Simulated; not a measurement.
## Energy ranking of Mg3Co2C structures

Level of theory: DFT PBE, scalar-relativistic, plane waves, PAW. All cells share a 420 eV cutoff and Γ-centred k meshes spaced at most about 0.3 Å⁻¹ (about 0.25 or finer for metals, 2π included). Spin is collinear in cells that carry moments; the others ran without spin or lost their moments.

The zero of energy is the elements' standard structures at the same level; no fitted shifts are applied.

All energies are static (0 K, no zero-point motion). Larger cells and other orderings weren't all tried, so the list isn't exhaustive. A magnetic state wasn't ruled out in cells without spin, among them Pmma, P4/mmm at 15.9 Å³/atom, P4/mmm at 21.3 Å³/atom, P4/mmm at 13.5 Å³/atom. The reference form of C is held partly by dispersion forces, which this level lacks. Another magnetic order may lie lower.

Invented guesses were relaxed alike, and ends that match in structure, energy and magnetic state were merged. ΔE counts from the first row. Coordination counts Co or Mg atoms around C (for each partner element, those within 1.25 times its shortest distance or 1.15 times the sum of covalent radii, where it is the nearest in units of that sum or under 1.3; a plus sign parts groups by distance over the sum of covalent radii).

```tsv
#	reached from	type and space group	atoms	Å³/atom	coordination	ΔE (meV/atom)	gap on mesh (eV)	moments
1	a relaxed cell, shaken at random and relaxed again	Pmma (No. 51)	12	15.0	C 4+1+4	0	0.00	none
2	a relaxed cell, shaken at random and relaxed again	P4/mmm (No. 123)	6	15.9	C 4	75	0.00	none
3	random cell	P4/mmm (No. 123)	6	21.3	C 4	224	0.00	none
4	Er2Mg3Ru type (P4/mmm)	P4/mmm (No. 123)	6	13.5	C 8	440	0.00	none
5	Pr3MgAl2 type (P4/mmm)	P4/mmm (No. 123)	6	13.3	C 8	503	0.00	parallel, 1.3 μB
```

The lowest: Space group Pmma (No. 51), orthorhombic, a = 7.487 Å, b = 3.623 Å, c = 6.640 Å. Mg on a site of symmetry m has 3 Co at 2.57–2.63 Å, 1 Co at 2.79 Å, 4 Mg at 2.91–3.05 Å and 2 C at 2.95 Å; around Mg on a site of symmetry mm2 lie 1 C at 2.43 Å, 2 Co at 2.79 Å and 4 Mg at 2.97 Å; Co on a site of symmetry mm2 is surrounded by 2 C at 1.84 Å, 2 Mg at 2.57 Å, 4 Co at 2.62 Å and 4 Mg at 2.79 Å; Co on a site of symmetry 2/m is surrounded by 2 C at 1.87 Å, 4 Co at 2.62 Å and 4 Mg at 2.63 Å; C is surrounded by 4 Co at 1.84–1.87 Å, 1 Mg at 2.43 Å and 4 Mg at 2.95 Å. Its energy over the elements is +0.03 eV/atom. The separate elements lie lower, so it is unstable against them. An observed structure of this formula, if there is one, may be missing.

```
CELL_PARAMETERS angstrom
7.48675 0.00000 0.00000
0.00000 3.62294 0.00000
0.00000 0.00000 6.63973
ATOMIC_POSITIONS crystal
Mg 0.94461 0.50000 0.22069
Mg 0.55539 0.50000 0.22069
Mg 0.05539 0.50000 0.77931
Mg 0.44461 0.50000 0.77931
Mg 0.25000 0.00000 0.14064
Mg 0.75000 0.00000 0.85937
Co 0.25000 0.50000 0.46101
Co 0.75000 0.50000 0.53899
Co 0.50000 0.00000 0.50000
Co 0.00000 0.00000 0.50000
C 0.25000 0.00000 0.50697
C 0.75000 0.00000 0.49303
```

The second: Space group P4/mmm (No. 123), tetragonal, a = 3.664 Å, c = 7.116 Å. Around Mg on a site of symmetry 4mm lie 4 Co at 2.61 Å and 4 Mg at 3.10 Å; Mg on a site of symmetry 4/mmm has 8 Mg at 3.10 Å and 2 C at 3.56 Å; Co is surrounded by 2 C at 1.83 Å, 4 Co at 2.59 Å and 4 Mg at 2.61 Å; around C lie 4 Co at 1.83 Å, 8 Mg at 3.19 Å and 2 Mg at 3.56 Å. Counting Co or Mg atoms around C, the first has C 4+1+4 and the second has C 4. Cells relaxed within their symmetry can be saddle points.

```cif
data_structure
_symmetry_space_group_name_H-M 'P4/mmm'
_symmetry_Int_Tables_number 123
_cell_length_a 3.6642
_cell_length_b 3.6642
_cell_length_c 7.1158
_cell_angle_alpha 90.000
_cell_angle_beta 90.000
_cell_angle_gamma 90.000
_cell_volume 95.54
loop_
_atom_site_label
_atom_site_type_symbol
_atom_site_symmetry_multiplicity
_atom_site_Wyckoff_symbol
_atom_site_fract_x
_atom_site_fract_y
_atom_site_fract_z
_atom_site_occupancy
Mg1 Mg 2 g 0.00000 0.00000 0.26156 1
Mg2 Mg 1 d 0.50000 0.50000 0.50000 1
Co1 Co 2 f 0.00000 0.50000 0.00000 1
C1 C 1 c 0.50000 0.50000 0.00000 1
```

Some candidate types were left out of the draw beforehand, so a known form may be missing.
